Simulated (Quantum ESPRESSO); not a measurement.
# CaO (Lime): zone-centre phonons, part 2 of 5

Which modes does CaO (Lime) have at the zone centre?

Quantum ESPRESSO 7.5; DFT PBE, scalar-relativistic, plane waves, GBRV ultrasoft pseudopotentials.

So far. Step 2 (A first look): A gap of 3.7 eV opens on this mesh, so the crystal is taken as an insulator; the start stands at 1.2 GPa. Step 4 (Ground state): The cell stands at -0.096 GPa, close enough for phonons.

**5. Zone-centre response**

At q = 0 one unit cell holds all displacements; symmetry groups them into irreducible representations that are solved one by one. The response to a field gives ε∞ and the Born charges, which polar modes need.

Input file ph.in:

```
phonons
&INPUTPH
  prefix = 'x'
  outdir = './tmp'
  fildyn = 'g.dyn'
  tr2_ph = 1.0d-18
  epsil  = .true.
/
0.000000000000 0.000000000000 0.000000000000
```

Launch:

```
$ OMP_NUM_THREADS=1 mpirun -n 4 ph.x -nk 4 -in ph.in > ph.out
```

The log of the run:

```text
[banners, grids, parts of the stress and lines that vanish by symmetry left out]
[banner, memory and clock lines left out]
Program PHONON v.7.5

     ./tmp/x.save/

     IMPORTANT: XC functional enforced from input :
     Exchange-correlation= PBE
                           (   1   4   3   4   0   0   0)
     Any further DFT definition will be discarded
     Please, verify this is what you really want

     G-vector sticks info

     Check: negative core charge=   -0.000002
     Reading collected, re-writing distributed wavefunctions in ./tmp/

     Number and degeneracy of irreps per q-point
       N         xq(1)         xq(2)         xq(3)   N irreps
       1   0.000000000   0.000000000   0.000000000       2
        3   3

     Calculation of q =    0.0000000   0.0000000   0.0000000

     phonons

     bravais-lattice index     =            2
     lattice parameter (alat)  =       9.1307  a.u.
     unit-cell volume          =     190.3090 (a.u.)^3
     number of atoms/cell      =            2
     number of atomic types    =            2
     kinetic-energy cut-off    =      55.0000  Ry
     charge density cut-off    =     440.0000  Ry
     convergence threshold     =      1.0E-18
     beta                      =       0.7000
     number of iterations used =            4
     Exchange-correlation= PBE
                           (   1   4   3   4   0   0   0)

     celldm(1)=    9.13075  celldm(2)=    0.00000  celldm(3)=    0.00000
     celldm(4)=    0.00000  celldm(5)=    0.00000  celldm(6)=    0.00000

     crystal axes: (cart. coord. in units of alat)
               a(1) = ( -0.5000  0.0000  0.5000 )
               a(2) = (  0.0000  0.5000  0.5000 )
               a(3) = ( -0.5000  0.5000  0.0000 )

     reciprocal axes: (cart. coord. in units 2 pi/alat)
               b(1) = ( -1.0000 -1.0000  1.0000 )
               b(2) = (  1.0000  1.0000  1.0000 )
               b(3) = ( -1.0000  1.0000 -1.0000 )

     Atoms inside the unit cell:

     Cartesian axes

     site n.  atom      mass           positions (alat units)
        1  Ca     40.0780   tau(    1) = (    0.00000    0.00000    0.00000  )
        2  O      15.9990   tau(    2) = (   -0.50000    0.50000    0.50000  )

     Computing dynamical matrix for
                    q = (   0.0000000   0.0000000   0.0000000 )

     49 Sym.Ops. (with q -> -q+G )

     G cutoff =  929.1926  (  29627 G-vectors)     FFT grid: ( 45, 45, 45)
     G cutoff =  464.5963  (  10489 G-vectors)  smooth grid: ( 32, 32, 32)
     number of k points=    29
                       cart. coord. in units 2pi/alat
        k(    1) = (   0.0000000   0.0000000   0.0000000), wk =   0.0039062
        k(    2) = (  -0.1250000   0.1250000  -0.1250000), wk =   0.0312500
        k(    3) = (  -0.2500000   0.2500000  -0.2500000), wk =   0.0312500
        [... further k-points left out ...]

     PseudoPot. # 1 for Ca read from file:
     ./pseudo/Ca.upf
     Pseudo is Ultrasoft + core correction, Zval = 10.0
     Using radial grid of  845 points,  6 beta functions with:
                l(1) =   0
                l(2) =   0
                l(3) =   1
                l(4) =   1
                l(5) =   2
                l(6) =   2
     Q(r) pseudized with  8 coefficients,  rinner =    1.500   1.500   1.500
                                                       1.500   1.500

     PseudoPot. # 2 for O  read from file:
     ./pseudo/O.upf
     Pseudo is Ultrasoft + core correction, Zval =  6.0
     Using radial grid of  737 points,  5 beta functions with:
                l(1) =   0
                l(2) =   0
                l(3) =   1
                l(4) =   1
                l(5) =   2
     Q(r) pseudized with  8 coefficients,  rinner =    0.900   0.900   0.900
                                                       0.900   0.900

     Mode symmetry, O_h (m-3m)  point group:

     Electric field:
     Dielectric constant
     Born effective charges as d Force / d E

     Atomic displacements:
     There are    2 irreducible representations

     Representation     1      3 modes -  To be done

     Representation     2      3 modes -  To be done

     Alpha used in Ewald sum =   2.8000

     Electric Fields Calculation

      iter #   1   av.it.:   5.6
      thresh= 1.000E-02 alpha_mix =  0.700 |ddv_scf|^2 =  1.430E-08

      iter #   2   av.it.:  11.0
      thresh= 1.196E-05 alpha_mix =  0.700 |ddv_scf|^2 =  1.441E-09

      iter #   3   av.it.:  10.7
      thresh= 3.796E-06 alpha_mix =  0.700 |ddv_scf|^2 =  1.701E-10

      iter #   4   av.it.:  10.4
      thresh= 1.304E-06 alpha_mix =  0.700 |ddv_scf|^2 =  3.958E-12

      iter #   5   av.it.:  10.1
      thresh= 1.989E-07 alpha_mix =  0.700 |ddv_scf|^2 =  3.600E-14

      iter #   6   av.it.:  10.6
      thresh= 1.897E-08 alpha_mix =  0.700 |ddv_scf|^2 =  2.907E-16

      iter #   7   av.it.:  10.2
      thresh= 1.705E-09 alpha_mix =  0.700 |ddv_scf|^2 =  2.469E-17

      iter #   8   av.it.:  10.6
      thresh= 4.969E-10 alpha_mix =  0.700 |ddv_scf|^2 =  9.165E-20

     End of electric fields calculation

          Dielectric constant in cartesian axis

          (       3.776211004       0.000000000       0.000000000 )
          (       0.000000000       3.776211004      -0.000000000 )
          (       0.000000000       0.000000000       3.776211004 )

          Effective charges (d Force / dE) in cartesian axis without acoustic sum rule applied (asr)

           atom    1  Ca    Mean Z*:        2.35249
      Ex  (        2.35249       -0.00000       -0.00000 )
      Ey  (       -0.00000        2.35249        0.00000 )
      Ez  (       -0.00000        0.00000        2.35249 )
           atom    2  O     Mean Z*:       -2.35113
      Ex  (       -2.35113        0.00000       -0.00000 )
      Ey  (        0.00000       -2.35113        0.00000 )
      Ez  (       -0.00000        0.00000       -2.35113 )

          Effective charges Sum: Mean:        0.00136
              0.00136        0.00000       -0.00000
              0.00000        0.00136        0.00000
             -0.00000        0.00000        0.00136

          Effective charges (d Force / dE) in cartesian axis with asr applied:
           atom    1  Ca    Mean Z*:        2.35181
      E*x (        2.35181       -0.00000       -0.00000 )
      E*y (       -0.00000        2.35181        0.00000 )
      E*z (       -0.00000        0.00000        2.35181 )
           atom    2  O     Mean Z*:       -2.35181
      E*x (       -2.35181        0.00000        0.00000 )
      E*y (        0.00000       -2.35181       -0.00000 )
      E*z (        0.00000       -0.00000       -2.35181 )

     Representation #   1 modes #   1   2   3

     Self-consistent Calculation

      iter #   1   av.it.:   5.9
      thresh= 1.000E-02 alpha_mix =  0.700 |ddv_scf|^2 =  5.047E-07

      iter #   2   av.it.:  10.9
      thresh= 7.104E-05 alpha_mix =  0.700 |ddv_scf|^2 =  7.161E-09

      iter #   3   av.it.:  11.3
      thresh= 8.462E-06 alpha_mix =  0.700 |ddv_scf|^2 =  2.415E-10

      iter #   4   av.it.:  11.2
      thresh= 1.554E-06 alpha_mix =  0.700 |ddv_scf|^2 =  3.915E-12

      iter #   5   av.it.:  10.6
      thresh= 1.979E-07 alpha_mix =  0.700 |ddv_scf|^2 =  1.253E-14

      iter #   6   av.it.:  11.1
      thresh= 1.119E-08 alpha_mix =  0.700 |ddv_scf|^2 =  2.635E-16

[...]
End of self-consistent calculation

     Convergence has been achieved

     Representation #   2 modes #   4   5   6

     Self-consistent Calculation

[...]
iter #   2   av.it.:  11.0
      thresh= 9.556E-05 alpha_mix =  0.700 |ddv_scf|^2 =  8.631E-08

      iter #   3   av.it.:  11.2
      thresh= 2.938E-05 alpha_mix =  0.700 |ddv_scf|^2 =  6.113E-10

      iter #   4   av.it.:  10.7
      thresh= 2.472E-06 alpha_mix =  0.700 |ddv_scf|^2 =  1.435E-12

      iter #   5   av.it.:  10.7
      thresh= 1.198E-07 alpha_mix =  0.700 |ddv_scf|^2 =  2.648E-14

      iter #   6   av.it.:  10.5
      thresh= 1.627E-08 alpha_mix =  0.700 |ddv_scf|^2 =  6.488E-16

      iter #   7   av.it.:  11.1
      thresh= 2.547E-09 alpha_mix =  0.700 |ddv_scf|^2 =  1.067E-17

      iter #   8   av.it.:  11.1
      thresh= 3.267E-10 alpha_mix =  0.700 |ddv_scf|^2 =  2.493E-19

     End of self-consistent calculation

     Convergence has been achieved

     Number of q in the star =    1
     List of q in the star:
          1   0.000000000   0.000000000   0.000000000

          Dielectric constant in cartesian axis

          (       3.776211004       0.000000000       0.000000000 )
          (       0.000000000       3.776211004      -0.000000000 )
          (       0.000000000       0.000000000       3.776211004 )

          Effective charges (d Force / dE) in cartesian axis without acoustic sum rule applied (asr)

           atom    1  Ca    Mean Z*:        2.35249
      Ex  (        2.35249       -0.00000       -0.00000 )
      Ey  (       -0.00000        2.35249        0.00000 )
      Ez  (       -0.00000        0.00000        2.35249 )
           atom    2  O     Mean Z*:       -2.35113
      Ex  (       -2.35113        0.00000       -0.00000 )
      Ey  (        0.00000       -2.35113        0.00000 )
      Ez  (       -0.00000        0.00000       -2.35113 )

          Effective charges Sum: Mean:        0.00136
              0.00136        0.00000       -0.00000
              0.00000        0.00136        0.00000
             -0.00000        0.00000        0.00136

          Effective charges (d Force / dE) in cartesian axis with asr applied:
           atom    1  Ca    Mean Z*:        2.35181
      E*x (        2.35181       -0.00000       -0.00000 )
      E*y (       -0.00000        2.35181        0.00000 )
      E*z (       -0.00000        0.00000        2.35181 )
           atom    2  O     Mean Z*:       -2.35181
      E*x (       -2.35181        0.00000        0.00000 )
      E*y (        0.00000       -2.35181       -0.00000 )
      E*z (        0.00000       -0.00000       -2.35181 )

     Diagonalizing the dynamical matrix

     q = (    0.000000000   0.000000000   0.000000000 )

 **************************************************************************
     freq (    1) =       0.039905 [THz] =       1.331093 [cm-1]
     freq (    2) =       0.039905 [THz] =       1.331093 [cm-1]
     freq (    3) =       0.039905 [THz] =       1.331093 [cm-1]
     freq (    4) =       7.668410 [THz] =     255.790637 [cm-1]
     freq (    5) =       7.668410 [THz] =     255.790637 [cm-1]
     freq (    6) =       7.668410 [THz] =     255.790637 [cm-1]
 **************************************************************************

     Mode symmetry, O_h (m-3m)  point group:

     freq (   1-   3) =          1.3  [cm-1]   --> T_1u G_15  G_4- I
     freq (   4-   6) =        255.8  [cm-1]   --> T_1u G_15  G_4- I
```

Run time: 49 s. Hardware: 4 MPI ranks of Arm Neoverse V1, shared host; 3.3 min of CPU time.

This step gave:

```
miss of the charge sum rule                                       : 0.001360 e
largest acoustic frequency at the zone centre before the sum rule : 1.33 cm⁻¹
highest optical zone-centre mode (no LO-TO term)                  : 255.8 cm⁻¹
lowest optical zone-centre mode                                   : 255.8 cm⁻¹
mean high-frequency dielectric constant                           : 3.776
largest Born charge in size (third of the trace)                  : 2.353 e
```

Born charge (rows field, columns displacement), before the sum rule (e), principal values of the symmetric part by kind of site:

```tsv
atom	atoms with these values	low	middle	high	mean
Ca1	1	2.35	2.35	2.35	2.35
O2	1	-2.35	-2.35	-2.35	-2.35
```

In full for O2:

```
-2.35  0.00  0.00
 0.00 -2.35  0.00
 0.00  0.00 -2.35
```

High-frequency dielectric tensor:

```
3.78 0.00 0.00
0.00 3.78 0.00
0.00 0.00 3.78
```

The acoustic modes at Γ come out as far as 1.3 cm⁻¹ from zero, where they should vanish, a small numerical error; the Born charges miss their sum rule by 0.0014 e, which is good.

**6. Zone-centre analysis**

A rigid shift of the crystal must cost nothing, but grids and finite bases break this; the acoustic sum rule is imposed before the matrix is diagonalised again. With Born charges the intensities follow, and the static dielectric tensor.

Input file dynmat.in:

```
&INPUT
  fildyn = 'g.dyn'
  asr    = 'simple'
  fileig = 'dynmat.eig'
  lperm  = .true.
/
```

Launch:

```
$ dynmat.x -in dynmat.in > dynmat.out
```

The log of the run:

```text
[banner, memory and clock lines left out]
Program DYNMAT v.7.5

     Reading Dynamical Matrix from file g.dyn
     ...Force constants read
     ...epsilon and Z* read
     A direction for q was not specified:TO-LO splitting will be absent

     Polarizability (A^3 units)
     multiply by 0.519372 for Clausius-Mossotti correction
         6.230247    0.000000    0.000000
         0.000000    6.230247    0.000000
         0.000000   -0.000000    6.230247

     IR activities are in (D/A)^2/amu units

# mode   [cm-1]    [THz]      IR
    1     -0.00   -0.0000    0.0000
    2      0.00    0.0000    0.0000
    3      0.00    0.0000    0.0000
    4    255.78    7.6680   11.1599
    5    255.78    7.6680   11.1599
    6    255.78    7.6680   11.1599

Electronic dielectric permittivity tensor (relative, adimensional)
         3.776211    0.000000    0.000000
         0.000000    3.776211    0.000000
         0.000000   -0.000000    3.776211

 ... with zone-center polar mode contributions
        16.677422    0.000000    0.000000
         0.000000   16.677422    0.000000
         0.000000    0.000000   16.677422
```

Run time: 0.47 s. Hardware: 1 thread.

Read from the output:

* mean static dielectric constant: 16.68

Unit eigenvectors of the mass-weighted matrix after the sum rule; no LO-TO term. The modes at Γ (shares of kinetic energy by element, %):

```tsv
mode	frequency (cm⁻¹)	symmetry	Ca %	O %
1	0.0	acoustic	71	29
2	0.0	acoustic	71	29
3	0.0	acoustic	71	29
4	255.8	T1u	29	71
5	255.8	T1u	29	71
6	255.8	T1u	29	71
```

Displacements in mode 5 (255.8 cm⁻¹), the largest set to 1:
```
Ca1  0.00  0.00 -0.40
O2   0.00  0.00  1.00
```

Degenerate modes summed, no LO-TO term. Infrared lines, with heights relative to the strongest:

```tsv
position (cm⁻¹)	lines merged	label	IR intensity, relative
256	3	T1u	100
```

Static dielectric tensor (ions relaxed, fixed cell):

```
16.68  0.00  0.00
 0.00 16.68  0.00
 0.00  0.00 16.68
```

The rule moves no optical mode by more than 0.1 cm⁻¹.

[end of part 2 of 5]

[Host names and launcher messages were left out of these logs when they were recorded.]

[Logs are printed without paths, hosts, clocks, repeated set-up lines and the standing remarks that a program may print on its own settings, such as how far it seeks lower states.]

[Hosts, paths, dates, database ids (printed as entryN), source tags and the programs' standing remarks are cut or masked in the printed files.]
